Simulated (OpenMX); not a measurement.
The system is TiO.

```
Ti O
1.0
     3.00939    0.00000    0.00000
     0.00000    3.00939    0.00000
     0.00000    0.00000    3.68042
Ti O
1 1
Cartesian
  0.0000 0.0000 0.0000
  0.0000 0.0000 1.8402
```

The cell was built by a generator and needn't be a form met in nature.

Base run:

```yaml
Program: OpenMX 3.8.5
Functional: PBE
Dispersion: D3
Potentials_or_basis: OpenMX 2013 PBE set, Ti7.0-s3p2d2, O6.0-s2p2d1, grid cutoff 400 Ry
k_mesh: 7 × 7 × 5
Occupations: fermi-dirac, width 0.05 eV
Spin: no spin polarisation
```

Its results: band gap on the k mesh none (metal or under the smearing width); pressure -1.7 GPa.

Question: The run is repeated on the same cell with these changes: dispersion from D3 to none. What comes out?

Answer: Band gap on the k mesh none (metal or under the smearing width); pressure 0.0 GPa.

Dispersion adds attraction, which lowers the pressure at fixed volume and, as a term added to the energy, leaves the levels alone.

Caveats: the basis of atomic orbitals isn't converged, which shifts pressures, moduli and gaps; semilocal functionals often make such compounds metallic where correlation or magnetic order opens a gap, which also shifts bond lengths; pairwise dispersion overbinds metals, which lowers pressure and volume (some runs).

Not every run made on this cell is shown here.

Wall-clock times with 2 atoms in the input: PBE single point, 52 s; PBE+D3 single point, 52 s. They ran on one thread of Arm Neoverse V1. This isn't a like-for-like benchmark. The hosts were shared with other jobs.
